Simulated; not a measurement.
**What settings do to one calculation: (110) superlattice of 3 and 5 atomic planes of diamond Si and AlP, in-plane a of Si, 16 atoms**

unnamed code (PAW, plane waves), atoms fixed. The base input:

```yaml
crystal:
  lattice:
    - [2.716395, -2.716395, 0.000000]
    - [0.000000, 0.000000, 5.432790]
    - [-10.946977, -10.946977, 0.000000]
  atoms:
    - { symbol: Al, position: [0.975260, 0.995860, 0.505343] }
    - { symbol: Al, position: [0.021349, 0.008712, 0.745694] }
    - { symbol: Al, position: [0.504480, 0.477723, 0.875851] }
    - { symbol: Al, position: [0.488560, 0.484420, 0.372294] }
    - { symbol: Al, position: [0.486646, 0.503649, 0.620344] }
    - { symbol: Si, position: [0.999511, 0.994468, 0.991313] }
    - { symbol: Si, position: [0.038250, 0.987793, 0.251674] }
    - { symbol: Si, position: [0.986706, 0.225564, 0.117862] }
    - { symbol: Si, position: [0.491335, 0.760087, 0.252446] }
    - { symbol: Si, position: [0.463032, 0.487100, 0.124445] }
    - { symbol: Si, position: [0.525153, 0.760849, 0.001685] }
    - { symbol: P, position: [0.003931, 0.256352, 0.878317] }
    - { symbol: P, position: [0.983378, 0.270687, 0.370604] }
    - { symbol: P, position: [0.009996, 0.250295, 0.623208] }
    - { symbol: P, position: [0.517832, 0.743635, 0.758725] }
    - { symbol: P, position: [0.486460, 0.756161, 0.503052] }
kpoints:
  mp_grid: { grid: [4, 3, 1] }
hamiltonian:
  xc: pbesol
scf:
  occupations: { method: fermi_dirac, width: 0.01 }
output:
  forces: true
  eigenvalues: true
  stress: true
  populations: true
```

Command:

```sh
dft run in.yaml --threads 7 --pin off --max-ram 13300MiB --runs-dir r --events-out ev --progress --plain
```

It converged in 7 iterations and 2.4 s of wall time on 7 threads of a Neoverse-V2 processor, on a host shared with other runs; peak host memory 0.92 GiB; largest force component 2.61 eV/Å, pressure 1.99 GPa. The cutoff was the default, 420 eV. The base isn't a converged reference: it has few k points, and its atoms are unrelaxed. Each run below changes the keys shown and caps the iterations.

```csv
run,changed,ending,iterations,free energy less the base (meV per atom),rms change of forces (eV/Å),change of pressure (GPa),"wall time (s, shared host)"
1,"width 1.0 eV, dr2_threshold 0.001, max_iter 60",converged,6,-434.7,0.519,2.45,3.3 CPU
2,"accuracy low, n_extra_bands 0, max_iter 100, total_charge 6",refused,–,–,–,–,–
3,"xc revpbe, initial_magnetization 8, max_iter 60",converged,15,other zero,0.063,3.08,5.8 CPU
4,"occupations fixed, ecutwfc 800 eV, max_iter 70",converged,7,-0.5,0.000,0.00,4.7 CPU
5,"mixing algorithm broyden, accuracy high, max_iter 100",converged,10,0.0,0.000,0.00,2.3 CPU
6,max_iter 6,not converged,–,–,–,–,–
7,"ecutwfc 180 eV, xc pbe, max_iter 50, total_charge 1",converged,8,other zero,0.414,5.25,0.7 CPU
8,"initial_magnetization 2, max_iter 60, k points a 2×2×1 mesh centred on Γ",converged,15,163.1,0.190,0.93,2.2 CPU
```

«Other zero»: another functional, charge or dispersion term moves the zero of energy, so the difference says nothing of accuracy.

Task: Which changes leave the result alone, and which of the same physical model moves the forces most?

Result: The forces move by under 0.002 eV/Å in runs 4, 5. Run 1 (width 1.0 eV, dr2_threshold 0.001, max_iter 60) moves them most among the runs with the same functional, charge and dispersion term, by 0.519 eV/Å.

Task: Why did some runs give no result?

Result: - run 2: inconsistent input (scf.n_extra_bands, scf.occupations.method): n_bands = 29 leaves no empty band above the 29 bands per channel that the deck's 58 electrons occupy, and the occupations search for the Fermi level (a smearing at a finite width, or tetrahedra): …
- run 6: did not converge after 6 iterations: dr2 = 2.01e-7 (threshold 1.00e-7), under the density mixer `msr1`, which `scf.mixing.algorithm: auto` chose by the deck's other keys (type `scf.mixing.algorithm: msr1` to keep it);
